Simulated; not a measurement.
YbIr2: Ir vacancy

Computed with a plane-wave PAW code (scalar-relativistic, PAW set soft_2): r2SCAN, no spin polarisation, 500 eV cutoff, k-mesh 3×3×3.

The relaxed host crystal (no gap at this level of theory):

```
CELL_PARAMETERS angstrom
0.00000 3.74804 3.74804
3.74804 0.00000 3.74804
3.74804 3.74804 0.00000
ATOMIC_POSITIONS crystal
Yb 0.75000 0.75000 0.75000
Yb 0.50000 0.50000 0.50000
Ir 0.12500 0.12500 0.12500
Ir 0.62500 0.12500 0.12500
Ir 0.12500 0.62500 0.12500
Ir 0.12500 0.12500 0.62500
```

Supercell of 24 atoms, rows of the matrix [[-1,1,1],[-1,1,-1],[-1,-1,1]] times the cell vectors; Ir vacancy at (0.125, 0.125, 0.125) in fractions of the cell above. Atoms are relaxed at the host's cell.

Distances from the empty Ir site (Å), by shell of the perfect crystal:

```
shell  perfect crystal  relaxed, charge 0
 6 Ir             2.65               2.67
 6 Yb             3.11               3.09
```

| charge | gap of the cell on the mesh (eV) |
| --- | --- |
| 0 | 0.00 |

Formation energy of the neutral defect: 1.80 eV, taking atoms from and to the elements' standard states (no corrections for gases), so it belongs to those chemical potentials alone.

Relaxed cell at charge 0:

```
YbIr2 V_Ir charge 0
1.0
     7.4961    0.0000    0.0000
     0.0000   -7.4961    0.0000
     0.0000    0.0000   -7.4961
Yb Ir
8 15
Direct
  0.7484 0.7516 0.7516
  0.2484 0.2516 0.7484
  0.2484 0.7484 0.2516
  0.7516 0.2516 0.2516
  0.5016 0.9984 0.9984
  0.0016 0.4984 0.0016
  0.0016 0.0016 0.4984
  0.4984 0.4984 0.4984
  0.6250 0.8750 0.3750
  0.6250 0.3750 0.8750
  0.1250 0.8750 0.8750
  0.1333 0.1230 0.1230
  0.6250 0.6277 0.1223
  0.6250 0.1223 0.6277
  0.1167 0.6270 0.6270
  0.3770 0.3667 0.1230
  0.8723 0.8750 0.1223
  0.8730 0.3833 0.6270
  0.3777 0.8750 0.6277
  0.3770 0.1230 0.3667
  0.8730 0.6270 0.3833
  0.8723 0.1223 0.8750
  0.3777 0.6277 0.8750
```

Caveats: 4f shell without a U, which puts 4f levels too near the Fermi level; small supercell, so energies and levels can be off by tenths of an eV; the atoms kept the symmetry of the start, so a distorted state could lie lower.

Wall times, where recorded: r2SCAN single point (24 atoms), 14 s; r2SCAN cell relaxation (6 atoms), 18 s; r2SCAN relaxation (23 atoms), 2 min. They ran on 8 threads of Arm Neoverse V2. Launch command: `dft run input.yaml --threads 8 --pin off --max-ram 14336MiB --backend cpu --events-out ev --progress --plain --runs-dir out`. The times give a sense of scale, and aren't a controlled comparison. The machines were shared, so the times are rough. The program was a development build.
